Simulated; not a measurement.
Mg₂NiSn₈: reading a single point

```yaml
crystal:
  lattice:
    - [-0.00006, 6.78331, 0.00003]
    - [6.78355, -0.00006, -0.00001]
    - [3.39175, 3.39160, -5.62044]
  atoms:
    - { symbol: Ni, position: [0.71369, 0.76341, 0.51626] }
    - { symbol: Sn, position: [0.68677, 0.49747, 0.30728] }
    - { symbol: Sn, position: [0.49768, 0.99906, 0.32240] }
    - { symbol: Sn, position: [0.00976, 0.22800, 0.27869] }
    - { symbol: Sn, position: [0.17290, 0.68622, 0.27869] }
    - { symbol: Sn, position: [0.79520, 0.31933, 0.70094] }
    - { symbol: Sn, position: [0.96883, 0.77540, 0.76560] }
    - { symbol: Sn, position: [0.50467, 0.96147, 0.73009] }
    - { symbol: Sn, position: [0.32555, 0.47417, 0.70590] }
    - { symbol: Mg, position: [0.01190, 0.98036, 0.00578] }
    - { symbol: Mg, position: [0.48943, 0.50571, 0.01404] }
```

The numbers come from plane-wave PAW DFT: PBE, no spin polarisation, 420 eV, 3×3×3 Γ-centred k points, fermi-dirac occupations (width 0.1 eV). Nothing was relaxed.

At the Fermi level: It is a metal, with about 5.4 states/eV a cell as the mean within 0.25 eV of the Fermi level, mostly Sn p (66 %) and Sn s (13 %).
Contacts: Ni–Sn at 2.49 Å: least valence density 0.42 e/Å³ and ELF 0.34 there. Sn–Mg at 2.75 Å: least valence density 0.18 e/Å³ and ELF 0.15 there. Sn–Sn at 2.77 Å: least valence density 0.34 e/Å³ and ELF 0.47 there. These are pseudo-fields; inside the PAW spheres they differ from the all-electron ones.
Stress: The pressure is 7.3 GPa (compression positive), so with the atoms held at these fractions the cell would first expand; the forces are large, so a full relaxation may end otherwise. The principal stresses 5.6, 7.1, 9.0 GPa differ, so its shape would change too.
Charges: Bader charges in e: Mg +1.40 to +1.44, Ni -0.63, Sn -0.44 to -0.15. In the mean Mg gives up most and Ni takes most.

Origin: a cell with a point defect, so it need not be a known compound. Caveats: no spin polarisation, so a magnetic state may lie lower; the k mesh is coarse if the cell is a metal; atoms or cell far from equilibrium.

Timing: the run behind this (11 atoms in its input) took 71 s (wall time) on 2 threads (processor not recorded). The program was a development build.
